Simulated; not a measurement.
## (001) slabs of rocksalt RbCl: levels below vacuum by thickness and ending

Calculated with an electronic-structure code (density functional theory, PAW, plane waves); no spin–orbit coupling unless a column names it. Both faces alike, 1×1 cell, over 10 Å of vacuum, atoms relaxed with PBEsol at the bulk lattice; levels by HSE06 on a 4×4×1 mesh. Either level can be a surface state, most often on bare faces.

```tsv
ending	thickness as cut (Å)	top filled level below vacuum (eV)	lowest empty level below vacuum (eV)	gap (eV)	PBEsol gap (eV)
bare	16.4	6.94	0.87	6.07	4.80
bare	22.9	6.94	0.87	6.08	4.78
bare	29.5	6.93	0.85	6.08	4.79
```

Run times: 6 timed runs behind this took 4.5 to 32 s of wall time each (median 8.2 s), on one NVIDIA GB200 or GB300 GPU, with 8 threads of Arm Neoverse V2. Shared hosts; development build.
